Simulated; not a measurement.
**Charge transition levels of Mn started on an In site in zincblende InP**

Supercell of 64 atoms (a = 11.756 Å, b = 11.756 Å, c = 11.756 Å, α = 90.00°, β = 90.00°, γ = 90.00°), the single k point (¼, ¼, ¼) without its symmetry partners, the program with PAW and plane waves, without spin–orbit coupling. Each charge state was relaxed with PBEsol; where several starts ran, each row takes the lowest. The valence top and gap of the host come from its small cell on a dense mesh, with the band extrema sought between the mesh points, lined up by the mean potential. Energies hold the monopole and alignment terms (assumed dielectric constant 12.5) and put the Fermi level at the host's valence top.

PBEsol (host gap 0.57 eV):

```
charge  energy less that of q = +4 (eV)         moment (μB)  nearest atoms to the placed atom or the middle of the vacant sites (Å)
   +4*                            0.000  0.1 (absolute 4.2)                                          P 2.19, P 2.23, P 2.23, P 2.23
   +3*                           -1.101                 2.9                                          P 2.23, P 2.25, P 2.25, P 2.25
    +2                           -1.997                 2.0                                          P 2.22, P 2.25, P 2.25, P 2.25
    +1                           -2.522                 3.0                                          P 2.31, P 2.31, P 2.31, P 2.31
    0*                           -2.488                 4.0                                          P 2.36, P 2.36, P 2.36, P 2.36
    −1                           -2.230                 5.0                                          P 2.39, P 2.40, P 2.40, P 2.40
```

Problem. Where do the PBEsol transition levels lie? A level (q/q′) is [E(q′) − E(q)]/(q − q′).

Solution. Among the charges computed, from the valence top: (+4/+3) at -1.10 eV (with a starred state), below the gap; (+3/+2) at -0.90 eV (with a starred state), below the gap; (+2/+1) at -0.52 eV, below the gap; (+1/0) at 0.03 eV (with a starred state); (0/−1) at 0.26 eV (with a starred state).

* the charge sits partly or wholly in a band of the host, so this cell can't place a level with this state, and a match or miss with it says little.

A level within a few tenths of an eV of an edge may be shallow, or near the edge only because that functional's gap is too small. A cell of this size at one k point can't place a shallow carrier.

Each state relaxed from few starts and may have missed a lower structure; the structure can change with the charge, also beyond the atoms listed.

The alignment term reaches 0.58 eV here, and the levels are uncertain by a good part of that.

By PBEsol the host's top filled band at this k point lies 0.19 eV below the valence top and its lowest empty band 0.89 eV above the conduction edge. A charge in those bands shifts the levels by as much, and the point-charge term doesn't apply to it.

A level outside the gap means that one of its two charge states isn't stable for a Fermi level in the gap, in this cell.

The moment of 5.0 μB in the −1 state fits high-spin Mn²⁺, with a half-filled d shell and the acceptor hole filled. In the +1 and +2 states it falls to 3.0 and 2.0 μB, while the shortest Mn–P distances contract. This suggests that the electrons leave majority-spin t₂ orbitals, which are antibonding between Mn d and P p, so that the remaining bonds tighten. The total moment can't separate true d-shell oxidation from holes on phosphorus polarised against a d⁵ core, so the charge state shouldn't be read as a manganese oxidation state. The +3 row breaks the fall in moment, and the near-zero total at +4 reflects cancelling spin densities rather than a nonmagnetic defect.

With (+2/+1) below the gap, +2 isn't a stable charge state for Fermi levels within it. Mn on the In site is known as an acceptor in InP, and the −1 state fits that picture, but the calculation doesn't establish the acceptor's depth or a separate donor level.

Wall-clock times, where recorded: PBEsol single point (5 runs), 0.8 to 24 s each on 2 to 8 threads, plus one NVIDIA GB300 GPU for 2 of the runs; PBEsol relaxation (6 runs, 64 atoms), 6.4 to 17 s each on one NVIDIA GB200 GPU, with 8 threads. They ran on 2 to 8 threads of Arm Neoverse V2 (where recorded), plus one NVIDIA GB200 or GB300 GPU for 8 of the runs. The times give a sense of scale, and aren't a controlled comparison. Some machines were shared, and the program was a development build.
